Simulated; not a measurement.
**Ru (square sheet): how the settings move a single-point run**

How sensitive is a single-point run of Ru (square sheet) to its settings? A reference run comes first, then one run with altered input.

Method: reference: DFT, PBE, PAW with the program's default frozen-core files, scalar-relativistic.

### Step 1. The structure to begin with

Symmetry: P4/mmm, No. 123, tetragonal system. The conventional cell has a = 2.379 Å, b = 2.379 Å, c = 16.000 Å, α = 90.00°, β = 90.00°, γ = 90.00°. Ru (site symmetry 4/mmm) is surrounded by 4 Ru at 2.38 Å.

Structure file:

```cif
data_structure
_symmetry_space_group_name_H-M 'P 1'
_symmetry_Int_Tables_number 1
_cell_length_a 2.3788
_cell_length_b 2.3788
_cell_length_c 16.0000
_cell_angle_alpha 90.000
_cell_angle_beta 90.000
_cell_angle_gamma 90.000
_cell_volume 90.54
loop_
_atom_site_label
_atom_site_type_symbol
_atom_site_fract_x
_atom_site_fract_y
_atom_site_fract_z
_atom_site_occupancy
Ru1 Ru 0.00000 0.00000 0.50000 1
```

### Step 2. Baseline

Input file input.yaml:

```yaml
crystal:
  lattice:
    - [2.3788461783, 0.0, 0.0]
    - [0.0, 2.3788461783, 0.0]
    - [0.0, 0.0, 16.0]
  atoms:
    - { symbol: Ru, position: [0.0, 0.0, 0.5] }
kpoints:
  mp_grid: { grid: [14, 14, 1] }
  band_path:
    path:
      - [0.0, 0.0, 0.0]
      - [0.0, 0.5, 0.0]
      - [0.5, 0.5, 0.0]
      - [0.0, 0.0, 0.0]
      - [0.0, 0.0, 0.5]
      - [0.0, 0.5, 0.5]
      - [0.5, 0.5, 0.5]
      - [0.0, 0.0, 0.5]
      - [0.0, 0.5, 0.0]
    npoints: 8
scf:
  occupations: { method: fermi_dirac, width: 0.02 }
hamiltonian:
  xc: pbe
  pseudopotentials: { kind: paw }
output:
  forces: true
  stress: true
  eigenvalues: true
  efg: { contact_densities: true }
  populations: true
efield:
  axis: 3
  amplitude: 0
  dipole_correction: true
```

Command:

```
> dft run input.yaml --threads 2 --pin off --max-ram 4096MiB --backend cpu --events-out ev --progress --plain --runs-dir out
```

Excerpt of the output:

```text
[...]
Basis set: ecut = 420 eV, 1737 PW (Γ), exchange–correlation on 32×32×216 points (8 copies of the dense FFT grid, shifted against one another)
[...]
k-points: 36 of 196
[...]
SCF iter   1: F=—  HF=-5876.447674 eV  |F-HF|=—  |Δ(HF+E_count)|=         —  Δρ=3.84e-3  dr2=1.56e-2  ethr=1.77e-3  p=0.000 e·Å  D=1.25e-13 V/Å  ΔV_dip=-0.00 eV  dr2_dipole=2.30e-11  V_vac-E_F(+/−)=5.28/5.28 eV  ⟨swp⟩=6.8  Hψ=2794  notcnv=0
[...]
preconditioner: auto → LDOS  [insulator: Δε(μ)=0.092 eV  Ē_g=7.451 eV  σ=0.020 eV  W_gap=0.80  n_scr=10 (ndim 8)  ℏωp=11.0 eV  f_vac=0.721  D(μ)=1.35/eV (n_scr^D=8)  ε∞_Penn≈3.2  β→1.0]
SCF iter   2: F=—  HF=-5876.447838 eV  |F-HF|=—  |Δ(HF+E_count)|=   1.64e-4  Δρ=2.94e-3  dr2=6.31e-3  ethr=9.74e-5  p=-0.000 e·Å  D=-1.87e-6 V/Å  ΔV_dip=0.00 eV  dr2_dipole=6.57e-11  V_vac-E_F(+/−)=5.34/5.34 eV  ⟨swp⟩=3.6  Hψ=1205  notcnv=0  defer=3
[...]
SCF iter   5: F=—  HF=-5876.446579 eV  |F-HF|=—  |Δ(HF+E_count)|=   4.18e-6  Δρ=1.96e-5  dr2=2.58e-7  ethr=5.16e-8  p=0.000 e·Å  D=8.18e-9 V/Å  ΔV_dip=-0.00 eV  dr2_dipole=2.92e-14  V_vac-E_F(+/−)=5.42/5.42 eV  ⟨swp⟩=3.1  Hψ=795  notcnv=0  defer=3
SCF iter   6: F=-5876.446580 eV  HF=-5876.446580 eV  |F-HF|=8.70e-9  |Δ(HF+E_count)|=   9.75e-7  Δρ=4.26e-6  dr2=2.90e-8  ethr=6.25e-10  p=-0.000 e·Å  D=-6.15e-8 V/Å  ΔV_dip=0.00 eV  dr2_dipole=8.03e-14  V_vac-E_F(+/−)=5.42/5.42 eV  ⟨swp⟩=10.4  Hψ=2344  notcnv
[...]
SCF converged after 6 iterations
Free energy (F): -5876.446580 eV
[...]
E sigma→0 (E₀):  -5876.445463 eV
[...]
Fermi energy:    -0.984217 eV
Dipole field:    D = 0.000001 V/Å  (p = 0.000000 e·Å, saw-weighted, corrected)
[...]
  P = ⅓ Tr σ = -0.0098 GPa (-0.098 kbar)
[...]
```

Wall time 19 s (2 threads of Intel Xeon at 2.50GHz (Skylake/Cascade Lake), shared host); peak memory 0.41 GiB.

### Step 3. Changed: ecutwfc 22.0 Ry, ecutrho_ratio 6

input.yaml: that of step 2 with these lines changed.

```diff
@@ -32,2 +32,6 @@
   populations: true
+  write_density: true
+  write_potential: true
+  elf: true
+  volumetric_format: npy
 efield:
@@ -36 +40,4 @@
   dipole_correction: true
+basis:
+  ecutwfc: "22.0 Ry"
+  ecutrho_ratio: 6
```

Command:

```
> dft run input.yaml --threads 2 --pin off --max-ram 4096MiB --backend cpu --events-out ev --progress --plain --runs-dir out
```

The program printed:

```text
Warning: basis.ecutwfc = 299.325248705868 eV is below the records' recommended 420 eV, and the density's cutoff is lower with it unless basis.ecutrho_ratio is high enough to keep the records' density cutoff: compare with a run at a higher cutoff
Ru: output.efg is read without spin–orbit coupling, which moves field gradients at and beside such atoms by some per cent and up to a factor of two; PAW files take it under magnetization.noncollinear and magnetization.spin_orbit
Engine: dft
Pseudopotentials: kind: paw
Pseudopotential: Ru, paw, valence charge 16, recommended cutoff 420 eV (normal)
Functional definition: PBE
  parameter kappa = 0.804
  parameter beta = 0.06672455060314922
  exchange = pbe_x(kappa = kappa, mu = beta*pi^2/3)
  correlation = pbe_c(beta = beta)
Crystal: 1 atoms, lattice volume = 90.543 Å³
Basis set: ecut = 299.325248705868 eV, 1097 PW (Γ), exchange–correlation on 36×36×240 points (8 copies of the dense FFT grid, shifted against one another)
Bands: 12, of which v1, the nominal top of the filled ones, is band 8 counted from 1 (7 counted from 0)
Symmetry: 8 space group operations
k-points: 36 of 196
Non-local potential: Ru, projectors of the file, l = 0: 3, l = 1: 2, l = 2: 2, l = 3: 1
PAW form: soft (Blöchl's): semilocal exchange-correlation on the pseudo side does not see the compensation charge
PAW one-centre angular grid: Ru, 590 points (default); XC on 64 Gauss nodes
Initial density: superposition of atomic densities (neutral atoms: chi_scale 0, normalization atom), corrected by the library's trained network
Initial wavefunctions: pseudopotential atomic-orbital guess
Functional: x = pbe(κ = 0.804, μ = 0.2195149727645171), c = pbe(β = 0.06672455060314922)
SCF iter   1: F=—  HF=-5876.267821 eV  |F-HF|=—  |Δ(HF+E_count)|=         —  Δρ=5.66e-3  dr2=1.52e-2  ethr=1.77e-3  p=0.000 e·Å  D=6.00e-14 V/Å  ΔV_dip=-0.00 eV  dr2_dipole=1.37e-11  V_vac-E_F(+/−)=5.26/5.26 eV  ⟨swp⟩=6.4  Hψ=2696  notcnv=0
efield: sawtooth ramp at fractional position 0.9500 (placed from the atoms, in the widest stretch of the axis that holds none; the zero of the levels goes with the place), width 0.1000; the density the first Hamiltonian is built on has a dipole p = 0.000 e·Å; the dipole correction subtracts the counter field D = 6.00e-14 V/Å, which shifts the + side's vacuum level by -0.00 eV against the − side's; the planar-averaged density in the ramp window peaks in size at 9.5e-5 e/Å³
preconditioner: auto → LDOS  [insulator: Δε(μ)=0.085 eV  Ē_g=7.449 eV  σ=0.020 eV  W_gap=0.76  n_scr=10 (ndim 8)  ℏωp=11.0 eV  f_vac=0.722  D(μ)=1.39/eV (n_scr^D=8)  ε∞_Penn≈3.2  β→1.0]
SCF iter   2: F=—  HF=-5876.268620 eV  |F-HF|=—  |Δ(HF+E_count)|=   7.99e-4  Δρ=2.59e-3  dr2=3.77e-3  ethr=9.47e-5  p=-0.000 e·Å  D=-1.25e-6 V/Å  ΔV_dip=0.00 eV  dr2_dipole=8.17e-11  V_vac-E_F(+/−)=5.38/5.38 eV  ⟨swp⟩=4.2  Hψ=1283  notcnv=0  defer=3
SCF iter   3: F=—  HF=-5876.267427 eV  |F-HF|=—  |Δ(HF+E_count)|=   1.19e-3  Δρ=4.13e-4  dr2=1.28e-4  ethr=2.36e-5  p=0.000 e·Å  D=4.29e-7 V/Å  ΔV_dip=-0.00 eV  dr2_dipole=1.51e-11  V_vac-E_F(+/−)=5.41/5.41 eV  ⟨swp⟩=3.2  Hψ=891  notcnv=0  defer=3
SCF iter   4: F=—  HF=-5876.267529 eV  |F-HF|=—  |Δ(HF+E_count)|=   1.03e-4  Δρ=6.27e-5  dr2=3.88e-6  ethr=8.01e-7  p=-0.000 e·Å  D=-3.24e-7 V/Å  ΔV_dip=0.00 eV  dr2_dipole=1.12e-11  V_vac-E_F(+/−)=5.42/5.42 eV  ⟨swp⟩=3.1  Hψ=733  notcnv=0  defer=3
SCF iter   5: F=—  HF=-5876.267532 eV  |F-HF|=—  |Δ(HF+E_count)|=   2.50e-6  Δρ=1.90e-5  dr2=5.32e-7  ethr=2.43e-8  p=0.000 e·Å  D=7.30e-7 V/Å  ΔV_dip=-0.00 eV  dr2_dipole=3.83e-11  V_vac-E_F(+/−)=5.42/5.42 eV  ⟨swp⟩=2.5  Hψ=745  notcnv=0  defer=3
SCF iter   6: F=-5876.267532 eV  HF=-5876.267532 eV  |F-HF|=4.78e-9  |Δ(HF+E_count)|=   9.36e-8  Δρ=6.74e-6  dr2=3.81e-8  ethr=6.25e-10  p=-0.000 e·Å  D=-5.92e-7 V/Å  ΔV_dip=0.00 eV  dr2_dipole=2.82e-11  V_vac-E_F(+/−)=5.42/5.42 eV  ⟨swp⟩=13.8  Hψ=3435  notcnv=0
SCF 1 converged in 6 iterations: F = -5876.267532 eV  dr2 = 3.81e-8
NSCF: frozen V_eff on 65 k-points
efield: sawtooth ramp at fractional position 0.9500 (kept from the solve that this one continues, or follows in the run), width 0.1000; the density the first Hamiltonian is built on has a dipole p = -0.000 e·Å; the dipole correction subtracts the counter field D = -5.92e-7 V/Å, which shifts the + side's vacuum level by +0.00 eV against the − side's; the planar-averaged density in the ramp window peaks in size at 9.2e-6 e/Å³
WARN: The output density's exchange-correlation potential varies sharply where the density is thin. Do not read a vacuum level from v_tot or v_xc, or from such a field of the output density. On a cell that repeats whose density bears no net charge and no dipole along the vacuum's axis use v_es (v_loc + v_h of the components); under efield.dipole_correction with no amplitude use v_es + v_field, which holds any external_charges[].barrier, or the levels of the report's work_function block, which leave it out; under a non-zero efield.amplitude the vacuum is tilted and has no level; on a cell that repeats and bears such a dipole with no correction it is tilted too, and efield.dipole_correction with no amplitude gives each side of its ramp a level where efield: is served; in a cell that repeats whose density bears a net charge (total_charge, or a fill off its count) it is curved and has none; of a slab under crystal.periodic whose density bears no net charge use v_es, which has a level on each side, short of where the two are joined; of another it falls or rises all the way out and has none; of a slab beside external_charges read slab_vacuum_level instead, which it has where they leave it neutral. The grid or the basis barely resolves most such structure, and the values can differ between equally converged runs; as a rule a tighter scf.convergence.dr2_threshold does not remove it. Where the density itself ripples (under the LDA too) a higher basis.ecutwfc lessens it. The files hold the spikes' plane waves up to the density's cutoff. Files: v_tot_of_output_density and the like, and their columns of v_z.tsv (output.write_potential); v_xc_of_output_density and the like, and their columns of v_comp_z.tsv (output.write_potential_components). Measured: with its Gaussian average of σ = 0.25 Å subtracted twice, the exchange-correlation potential is over 0.1 eV at 7280 of the grid points where the equally averaged density (valence and model cores) is under 1e-3 e/Å³, and 1.02 eV at the most among them, at an averaged density of 1.1e-6 e/Å³. The input density's (outcome.potential() and, of a run that writes arrays, v_tot and v_xc) is over 0.1 eV, so measured, at 4892 points of its own thin density, 0.661 eV at the most. See output.write_potential in the manual, Limitations
SCF converged after 6 iterations
Free energy (F): -5876.267532 eV
Harris-Foulkes:  -5876.267532 eV  (|F-HF|=4.78e-9)
Internal energy: -5876.265290 eV  (E = F + TS)
E sigma→0 (E₀):  -5876.266411 eV
Entropy (-TS):   -0.002242 eV (-2.242 meV/atom)
Fermi energy:    -0.989900 eV
Dipole field:    D = 0.000010 V/Å  (p = 0.000005 e·Å, saw-weighted, corrected)
Work function:   Φ+ = 5.4237 eV   Φ− = 5.4239 eV
Levels:          The Fermi level and band energies are counted from a zero that moves with the ramp; work functions are not
--- Per-component energies (eV) ---
  E_band       = -439.696346
  E_kinetic    = 516.529711
  E_local      = -10203.583201  (includes V_loc(G=0)·N_el)
  E_nonlocal   = 344.443720
  E_hartree    = 4681.624731
  E_xc         = -188.822302
  E_vxc        = -236.751156  (∫ρ·V_xc dr)
  E_paw        = -3461.790021  (= ΣΔE_a)
  E_vpaw       = -223.582567  (= ΣTr[D̂ρ^β])
  E_aug_tail   = -0.000077  (compensation charges beyond the density's cutoff)
  E_efield     = 0.000000  (sawtooth field / dipole correction)
  E_vefield    = 0.000000  (∫n·V_field dr)
  E_ewald      = 2435.332149
  E_smearing   = -0.002242  (= −TS)
  E_closure    = 0.000000  (closes the sum)
  Σ components = -5876.267532   (vs F -5876.267532, Δ=0.00e0)
--- Forces (eV/Å), atoms counted from 1 ---
  atom   1  Ru     0.00000000     0.00000000     0.00000250
  max |Σ_I F_I| component: 2.50e-6 eV/Å
--- Stress (GPa, compression-positive) ---
        0.253119       0.000000      -0.000000
        0.000000       0.253119       0.000000
       -0.000000       0.000000      -0.032276
  P = ⅓ Tr σ = 0.1580 GPa (1.580 kbar)
--- PAW observables at the nuclei: V_zz in 10²¹ V/m², potentials from the cell's mean, atoms counted from 1 ---
  atom   1  Ru V_zz =    -3.344145   η = 0.0000   by run symmetry: allowed
            electrostatic potential = -6779.030259 V   contact ρ = 719495.425564 e/Å³
--- Band table (eV; the first three rows and the last of 36) ---
  k-point 0: bands = ["-74.0388", "-43.7141", "-43.2302", "-43.2302", "-6.8592", "-6.8344", "-3.3753", "-0.0635", "-0.0018", "-0.0018", "1.4603", "3.9753"]
  k-point 1: bands = ["-74.0272", "-43.7051", "-43.3176", "-43.2228", "-6.7863", "-6.5315", "-3.2931", "-0.9657", "0.0204", "0.7910", "1.2648", "4.1066"]
  k-point 2: bands = ["-73.9945", "-43.6781", "-43.5572", "-43.2018", "-6.6165", "-5.6132", "-3.0505", "-1.9804", "0.0877", "0.7465", "1.5780", "4.4998"]
  k-point 35: bands = ["-73.5691", "-44.6505", "-44.6505", "-43.3345", "-7.4868", "-3.7966", "-3.7966", "-0.2930", "3.8335", "8.9389", "8.9389", "11.2031"]
--- Löwdin populations: 1 site ---
  site symbol       q [e]
     0     Ru     15.9324
  spilling = 0.004223 (of n_electrons = 16.000000)
```

It took 10 s on 2 threads of Intel Xeon at 2.50GHz (Skylake/Cascade Lake), shared host; peak memory 0.38 GiB.

Changing the cutoff and numerical grids moves the energy by +179.0 meV/atom. The log warns that the cutoff is under what these potentials recommend, so the shift holds truncation error. These settings are too coarse to quote as the system's properties.

### Step 4. All runs together

| run | ending | energy change | gap (eV) | force (eV/Å) | cycles | time |
| --- | --- | --- | --- | --- | --- | --- |
| reference | converged | 0 | 0.00 | 0.00 | 6 | 19 s |
| 1: ecutwfc 22.0 Ry, ecutrho_ratio 6 | converged | +179.0 meV/atom | 0.00 | 0.00 | 6 | 10 s |

Times don't compare one to one where runs were asked for different outputs or read a saved state (see the inputs); cycles may leave out searches for a lower state.

Residual by cycle in the longest SCF loop of each run; runs are numbered as in the table. The quantity is the density residual dr2, in eV.

| cycle | reference | run 1 |
| --- | --- | --- |
| 1 | 0.0156 | 0.0152 |
| 2 | 0.00631 | 0.00377 |
| 3 | 2.1e-4 | 1.3e-4 |
| 4 | 8.3e-6 | 3.9e-6 |
| 5 | 2.6e-7 | 5.3e-7 |
| 6 | 2.9e-8 | 3.8e-8 |

**Reading.** Changing the cutoff and numerical grids moves the energy by +179.0 meV/atom. The log warns that the cutoff is under what these potentials recommend, so the shift holds truncation error. Run 1 ran under the cutoff that the potentials recommend, as the log warns, so basis error is mixed into its values.
